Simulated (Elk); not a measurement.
# Structure and magnetism of virtual metals along a row

Elk 11.2.3 (with local patches), all-electron APW+lo under PBE, scalar-relativistic bands without spin–orbit coupling, R·Kmax = 7.5, k spacing 0.17 Å⁻¹, smearing 0.05 to 0.08 eV. Each row is a metal of one kind of atom with the nuclear charge Z (fractional values are virtual atoms), in bcc, fcc and hcp (c/a = 1.62) at the volume given, which was set and not relaxed, so trends mix Z with V. N(EF) comes from the interpolated density of states. Between Z = 23.5 and 28.9 each structure takes the lower of its ferromagnetic and non-magnetic solutions, and antiferromagnetic order, which Cr and Mn prefer, wasn't tried; elsewhere spin is left out. Energies are extrapolated to zero smearing and carry up to 10 meV/atom of mesh noise.

| Z | V (Å³/atom) | fcc − bcc (meV/atom) | hcp − bcc (meV/atom) | moment bcc (μB) | moment fcc (μB) | N(EF) bcc (states/eV) | sphere radius (bohr) |
| --- | --- | --- | --- | --- | --- | --- | --- |
| 19.00 | 64.89 | 3 | 1 | – | – | 0.80 | 2.60 |
| 23.74 | 11.48 | 492 | 549 | 0.00 | 0.00 | 0.51 | 2.21 |
| 24.69 | 11.26 | 42 | 68 | 0.00 | 0.00 | 1.89 | 2.20 |
| 25.00 | 11.04 | -60 | ? | 0.82 | 0.00 | 2.04 | 2.18 |
| 25.56 | 11.22 | 19 | -25 | 1.73 | 0.78 | 1.26 | 2.19 |
| 27.22 | 9.55 | -163 | ? | ? | 1.36 | 1.47 | 2.08 |
| 29.54 | 14.36 | -14 | -18 | – | – | 0.24 | 2.38 |
| 31.77 | 17.86 | -12 | 1 | – | – | 0.48 | 2.56 |

Give the missing entry: row "27.22", column "hcp − bcc (meV/atom)".

-194.

Fill in "moment bcc (μB)" for the row "27.22".

1.44.

Give the missing entry: row "25.00", column "hcp − bcc (meV/atom)".

-86.

Time and hardware: 39 timed runs behind this took 8.6 s to 11 min of wall time each (median 36 s), on one thread of various AMD EPYC, Arm Neoverse and Intel Xeon processors. Launch command: `OMP_NUM_THREADS=1 elk`. The hosts were shared, so the times are rough.
